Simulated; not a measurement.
## MoS2 (bilayer, stacking AA): the band gap by level of theory

All numbers come from a PAW code. The calculation is non-magnetic, and the structure need not be a phase that has been made.

A MoS2 bilayer, stacking AA, relaxed with r2SCAN+rVV10. In-plane lattice: a = 3.172 Å, b = 3.172 Å, γ = 120.0°; thickness between the outer nuclei 9.94 Å. Mo has 6 S at 2.40 Å; S has 3 Mo at 2.40 Å.

```
CELL_PARAMETERS angstrom
3.17151 0.00000 0.00000
-1.58576 2.74661 0.00000
0.00000 0.00000 43.38004
ATOMIC_POSITIONS crystal
Mo 0.33333 0.66667 0.24403
S 0.66667 0.33333 0.27990
S 0.66667 0.33333 0.20816
Mo 0.33333 0.66667 0.40143
S 0.66667 0.33333 0.43729
S 0.66667 0.33333 0.36556
```
Two periodic directions, a and b.

Relaxed lattice by functional, symmetry kept:
```json
{"functional": "PBE-D3(BJ)", "k mesh": "12×12×1", "a (Å)": "3.152", "thickness (Å)": "9.79"}
{"functional": "r2SCAN+rVV10", "k mesh": "12×12×1", "a (Å)": "3.172", "thickness (Å)": "9.94"}
{"functional": "PBE-D4", "k mesh": "12×12×1", "a (Å)": "3.154", "thickness (Å)": "9.83"}
```

Band edges at fixed r2SCAN+rVV10 geometry:
```
       level   k mesh  gap (eV)      kind  edges  least direct gap (eV)       rough cost
         LDA  12×12×1      1.42  indirect  Γ → K                   1.69  26 core-seconds
         PBE  12×12×1      1.44  indirect  Γ → K                   1.69  40 core-seconds
     PBE+SOC  12×12×1      1.43  indirect  Γ → K                   1.61   4 core-minutes
      r2SCAN  12×12×1      1.52  indirect  Γ → K                   1.80  60 core-seconds
       HSE06    6×6×1      1.95  indirect  Γ → K                   2.15   7 core-minutes
        PBE0    6×6×1      2.63  indirect  Γ → K                   2.82   7 core-minutes
Hartree-Fock    6×6×1      5.68    direct      K                   5.68  10 core-minutes
```
PBE: smearing of 0.02 eV; the others have fixed occupations.
Wave cutoffs: 420 eV, 500 eV (r2SCAN).
Costs come from shared machines and give only the order; PBE's includes the band path. The runs had 4 threads of Arm Neoverse V2, on a shared host.

HSE06 gives an indirect gap of 1.95 eV, from Γ to K; the least direct gap is 2.15 eV at K. Spin-orbit coupling changes the PBE gap by -0.01 eV, to 1.43 eV.

r2SCAN covers 16 % of the step from PBE to HSE06, while HSE06 needs about 7 times r2SCAN's cost (on a coarser mesh). Spin-orbit coupling moves the least or the direct gap by up to 0.08 eV, so it is at the margin where a tenth of an eV counts. The levels disagree on the kind of gap: direct with Hartree-Fock; indirect with LDA, PBE, PBE+SOC, r2SCAN, HSE06, PBE0.

Only the levels marked +SOC include spin-orbit coupling.

The meshes of the hybrids are coarse, so their gaps aren't converged to the digits shown.
